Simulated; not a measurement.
# ZnCdC4N4: the cost of one run

Method: DFT PBE, scalar-relativistic, plane waves, PAW.

### Step 1. The starting structure

The structure is cubic, space group P-43m (No. 215). The conventional cell has a = 5.987 Å, b = 5.987 Å, c = 5.987 Å, α = 90.00°, β = 90.00°, γ = 90.00°. Zn (site symmetry -43m) is surrounded by 4 C at 1.92 Å. Around Cd (site symmetry -43m) lie 4 N at 2.10 Å. C (site symmetry 3m) has 1 N at 1.17 Å and 1 Zn at 1.92 Å in its first shell of neighbours. N (site symmetry 3m) has 1 C at 1.17 Å in its first shell of neighbours.

Coordinates:

```xyz
10
Lattice="5.9865 0.0000 0.0000 0.0000 5.9865 0.0000 0.0000 0.0000 5.9865" Properties=species:S:1:pos:R:3 pbc="T T T"
Zn    0.0000    0.0000    0.0000
Cd    2.9933    2.9933    2.9933
C     1.1068    1.1068    1.1068
C     1.1068    4.8798    4.8798
C     4.8798    1.1068    4.8798
C     4.8798    4.8798    1.1068
N     1.7823    1.7823    1.7823
N     1.7823    4.2043    4.2043
N     4.2043    1.7823    4.2043
N     4.2043    4.2043    1.7823
```

Recipe of the guess: two interpenetrating cyanide-bridged diamond nets (P-43m, No. 215). Its size is a rough estimate.

### Step 2. The guess as it stands, on a coarse mesh

input.yaml reads:

```yaml
crystal:
  lattice:
    - [5.98654494, 0.0, 0.0]
    - [0.0, 5.98654494, 0.0]
    - [0.0, 0.0, 5.98654494]
  atoms:
    - { symbol: Zn, position: [0.0, 0.0, 0.0] }
    - { symbol: Cd, position: [0.5, 0.5, 0.5] }
    - { symbol: C, position: [0.184878, 0.184878, 0.184878] }
    - { symbol: C, position: [0.184878, 0.815122, 0.815122] }
    - { symbol: C, position: [0.815122, 0.184878, 0.815122] }
    - { symbol: C, position: [0.815122, 0.815122, 0.184878] }
    - { symbol: "N", position: [0.29771434, 0.29771434, 0.29771434] }
    - { symbol: "N", position: [0.29771434, 0.70228566, 0.70228566] }
    - { symbol: "N", position: [0.70228566, 0.29771434, 0.70228566] }
    - { symbol: "N", position: [0.70228566, 0.70228566, 0.29771434] }
basis:
  ecutwfc: 420
kpoints:
  mp_grid: { grid: [4, 4, 4] }
hamiltonian:
  xc: pbe
scf:
  occupations: { method: gaussian, width: 0.1 }
  lower_state_search: "off"
output:
  forces: true
  stress: true
  eigenvalues: true
```

On the command line:

```bash
$ dft run input.yaml --threads 1 --pin off --max-ram 2560MiB --backend cpu --events-out ev --progress --plain --runs-dir out
```

**Question.** How long does this run take on 1 thread of Intel Xeon Platinum 8259CL at 2.50GHz (Skylake/Cascade Lake), shared host, and how much memory does it need?

About 7.9 s, with a peak of 0.5 GiB.
